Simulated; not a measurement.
## Cd₂S₅: from a guess to a relaxed structure

The calculation used an electronic-structure code, DFT PBE, scalar-relativistic, plane waves, PAW. Cutoff 420 eV, Gaussian smearing, Γ-centred meshes. Cell and atoms relax first on a coarse mesh, the cell is then made exact in the group found at 0.06 to 0.08 Å, and last on a converged mesh; the steps can't lower the symmetry of their start. No spin polarisation.

This trial cell of Cd₂S₅ was written down by chemical analogy (C2, No. 5). Its size is a guess.

```cif
data_structure
_symmetry_space_group_name_H-M 'C2'
_symmetry_Int_Tables_number 5
_cell_length_a 5.8266
_cell_length_b 5.8266
_cell_length_c 9.7000
_cell_angle_alpha 90.000
_cell_angle_beta 90.000
_cell_angle_gamma 90.000
_cell_volume 329.30
loop_
_atom_site_label
_atom_site_type_symbol
_atom_site_symmetry_multiplicity
_atom_site_Wyckoff_symbol
_atom_site_fract_x
_atom_site_fract_y
_atom_site_fract_z
_atom_site_occupancy
Cd1 Cd 4 c 0.25000 0.75000 0.84950 1
S1 S 4 c 0.00000 0.00000 0.30100 1
S2 S 4 c 0.59700 0.78400 0.41150 1
S3 S 2 a 0.50000 0.00000 0.00000 1
```

The zero of energy is the elements' standard structures at the same level; no fitted shifts are applied.

Q: Where does the relaxation end?

A: The symmetry stays C2 (No. 5). The volume per atom grows by 9.9 %, from 23.5 to 25.9 Å³. The shortest distance goes from 2.05 Å (S–S) to 1.98 Å (S–S). Conventional cell: a = 6.408 Å, b = 5.537 Å, c = 10.258 Å, β = 96.1°. Cd has 4 S at 2.54–2.62 Å; S on a site of symmetry 1 has 1 S at 2.17 Å and 2 Cd at 2.58–2.61 Å; S on a second site of symmetry 1 has 1 S at 1.98 Å and 1 S at 2.17 Å; S on a site of symmetry 2 is surrounded by 4 Cd at 2.54–2.62 Å.

```
CELL_PARAMETERS angstrom
3.20382 -2.76875 0.00000
3.20382 2.76875 0.00000
-1.08457 0.00000 10.20053
ATOMIC_POSITIONS crystal
Cd 0.44204 0.05110 0.85577
Cd 0.94890 0.55796 0.14423
S 0.11716 0.06418 0.27938
S 0.89366 0.33721 0.44337
S 0.66279 0.10634 0.55663
S 0.93582 0.88284 0.72062
S 0.43162 0.56838 0.00000
```

Q: Give its energy and gap.

A: The formation energy is −0.227 eV/atom and the gap on the 8×8×4 mesh of the 7-atom cell is 0.97 eV.

The last run used Gaussian smearing of 0.02 eV. Kohn–Sham gaps at this level usually fall short of measured ones. The reference form of S is held partly by dispersion forces, which this level lacks. A later test with randomly moved atoms came back to the same energy, though modes that don't fit the test's cell weren't probed. Another cell of the same search, in P1, lies 16 meV/atom lower, so this cell isn't the stable form at this level.

Cost: 3 of the runs behind this (PBE cell relaxation; inputs of 7 atoms) took 64 s to 9.5 min of wall time each, on one thread of Intel Xeon Platinum 8375C (Ice Lake). Launch command: `dft run input.yaml --threads 1 --pin off --max-ram 2560MiB --backend cpu --events-out ev --progress --plain --runs-dir out`. The hosts were shared with other jobs. The program was a development build.
